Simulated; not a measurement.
## Property card for Si3GeO8

Theory: DFT PBE, scalar-relativistic, plane waves, PAW.

Cutoff 420 eV; k points 6×6×4 on the computed 12-atom cell (Γ-centred); Gaussian smearing, width 0.02 eV; no spin polarisation.

The structure is relaxed at this level of theory with its symmetry kept, and needn't be the ground state of this composition.

Space group P-4 (No. 81), tetragonal, a = 5.016 Å, c = 7.474 Å. Si on a site of symmetry -4 has 4 O at 1.63 Å; around Si on a site of symmetry 2 lie 4 O at 1.63 Å; Ge has 4 O at 1.75 Å; O on its first site is surrounded by 2 Si at 1.63 Å; O on its second site is surrounded by 1 Si at 1.63 Å and 1 Ge at 1.75 Å.

- Volume per atom: 105.7 bohr³
- Formation energy from the elements' standard states (uncorrected): -2.476 eV/atom
- Kohn–Sham band gap: 5.03 eV
- Orbital (Löwdin) character of the top 1 eV of the valence band: O 2p 96 %
- Orbital (Löwdin) character of the lowest 1 eV of the conduction band: Ge 4s 33 %, O 2p 19 %, O 2s 18 %, Si 3s 15 %, Si 3p 8 %, unprojected 5 %

The cell was found from a structure generator's guess, not taken from experiment. Kohn–Sham gaps at this level usually fall short of measured ones. Löwdin shares on free-atom orbitals overweight diffuse shells in the empty bands.

Wall-clock times with 12 atoms in the input, where recorded: PBE cell relaxation, 44 s; PBE single point, 83 s. They ran on one thread of AMD EPYC 9R45 (Zen 5). Each time covers all that its run computed. The hosts were shared, so the times are rough. The program was a development build.
